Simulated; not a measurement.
# KZnP (database structure): how the settings move a relaxation

Question: which choices in the input matter for KZnP (database structure)?

Program: an electronic-structure code. Level of theory: reference: DFT r2SCAN, plane waves, PAW, scalar-relativistic, no spin polarisation. These are calculated values, not measurements.

### 1 The structure to begin with

Symmetry: P6_3/mmc, No. 194, hexagonal system. Conventional cell: a = 4.154 Å, b = 4.154 Å, c = 10.299 Å, α = 90.00°, β = 90.00°, γ = 120.00°. P (site symmetry -6m2) is surrounded by 3 Zn at 2.40 Å. Around Zn (site symmetry -6m2) lie 3 P at 2.40 Å. K (site symmetry -3m) has 6 P at 3.52 Å and 6 Zn at 3.52 Å as nearest neighbours.

Structure file:

```xyz
6
Lattice="2.0770 3.5975 0.0000 -2.0770 3.5975 0.0000 0.0000 0.0000 10.2986" Properties=species:S:1:pos:R:3 pbc="T T T"
P    -0.0002    2.3984    2.5747
P    -0.0002    4.7965    7.7240
Zn   -0.0002    2.3984    7.7240
Zn   -0.0002    4.7965    2.5747
K     0.0000    0.0000    0.0000
K     0.0000    0.0000    5.1493
```

### 2 Reference

The input, input.yaml:

```yaml
crystal:
  lattice:
    - [2.076994, 3.597455, 0.0]
    - [-2.076994, 3.597455, 0.0]
    - [0.0, 0.0, 10.298639]
  atoms:
    - { symbol: P, position: [0.3333, 0.3334, 0.25] }
    - { symbol: P, position: [0.6666, 0.6667, 0.75] }
    - { symbol: Zn, position: [0.3333, 0.3334, 0.75] }
    - { symbol: Zn, position: [0.6666, 0.6667, 0.25] }
    - { symbol: K, position: [0.0, 0.0, 0.0] }
    - { symbol: K, position: [0.0, 0.0, 0.5] }
  symmetry: { tolerance: 0.0003 }
kpoints:
  mp_grid: { grid: [5, 5, 2], shift: [0, 0, 0] }
magnetization:
  spin_polarized: false
scf:
  occupations: { method: fermi_dirac }
hamiltonian:
  pseudopotentials: { kind: paw }
  xc: r2scan
basis:
  ecutwfc: 500
output:
  forces: true
  stress: true
  eigenvalues: true
relax:
  max_steps: 40
  cell: {}
```

On the command line:

```sh
dft run input.yaml --threads 1 --pin off --max-ram 2560MiB --backend cpu --events-out ev --progress --plain --runs-dir out
```

### 3 Variant: starting moments, symmetry.detect false, spin_polarized true, accuracy low, tolerance left out

The input, input.yaml:

```yaml
crystal:
  lattice:
    - [2.076994, 3.597455, 0.0]
    - [-2.076994, 3.597455, 0.0]
    - [0.0, 0.0, 10.298639]
  atoms:
    - { symbol: P, position: [0.3333, 0.3334, 0.25], spin: 4.0 }
    - { symbol: P, position: [0.6666, 0.6667, 0.75], spin: -0.5 }
    - { symbol: Zn, position: [0.3333, 0.3334, 0.75], spin: 0.5 }
    - { symbol: Zn, position: [0.6666, 0.6667, 0.25], spin: -2.0 }
    - { symbol: K, position: [0.0, 0.0, 0.0], spin: 2.0 }
    - { symbol: K, position: [0.0, 0.0, 0.5], spin: 2.0 }
  symmetry: { detect: false }
kpoints:
  mp_grid: { grid: [5, 5, 2], shift: [0, 0, 0] }
magnetization:
  spin_polarized: true
scf:
  occupations: { method: fermi_dirac }
hamiltonian:
  pseudopotentials: { kind: paw }
  xc: r2scan
basis:
  ecutwfc: 500
output:
  forces: true
  stress: true
  eigenvalues: true
relax:
  max_steps: 40
  cell: {}
accuracy: low
```

### 4 Changing settings: mixing.algorithm msr1, mixing.beta 0.05

Changes to input.yaml since step 2:

```diff
@@ -19,2 +19,3 @@
   occupations: { method: fermi_dirac }
+  mixing: { algorithm: msr1, beta: 0.05 }
 hamiltonian:
```

### 5 Again, with mp_grid.grid [8, 8, 3]

Changes to input.yaml since step 2:

```diff
@@ -14,3 +14,3 @@
 kpoints:
-  mp_grid: { grid: [5, 5, 2], shift: [0, 0, 0] }
+  mp_grid: { grid: [8, 8, 3], shift: [0, 0, 0] }
 magnetization:
```

What does the calculation give? Wanted: for each run, ending; energy change; pressure; gap; force.

The runs gave:

```csv
run,ending,energy change,pressure (GPa),gap (eV),force (eV/Å),cycles,time
reference,converged,0,0.0,1.34,0.00,30,42 s
"1: starting moments, symmetry.detect false, spin_polarized true, accuracy low, tolerance left out",converged,+0.1 meV/atom,0.0,1.34,0.00,65,8.1 min
"2: mixing.algorithm msr1, mixing.beta 0.05",converged,0.0 meV/atom,0.0,1.34,0.00,46,47 s
"3: mp_grid.grid [8, 8, 3]",converged,-7.5 meV/atom,0.0,1.35,0.00,31,62 s
```

**Reading.** Of the converged runs whose energies compare with the reference's, «mp_grid.grid [8, 8, 3]» moves the energy most (-7.5 meV/atom) and «mixing.algorithm msr1, mixing.beta 0.05» least (0.0 meV/atom). The gap spans 1.34 to 1.35 eV over the reference and the converged variants that are taken as comparable (the table has all) (gaps read on unlike meshes, which can miss the band edges). Of the variants the dearest is «starting moments, symmetry.detect false, spin_polarized true, accuracy low, tolerance left out» (8.1 min), the cheapest «mixing.algorithm msr1, mixing.beta 0.05» (47 s), on a shared host.

Time and hardware: 4 timed runs behind this (inputs of 6 atoms) needed 42 s to 8.1 min of wall time each, on one thread of Intel Xeon Platinum 8375C (Ice Lake). The machines were shared, and the program was a development build.
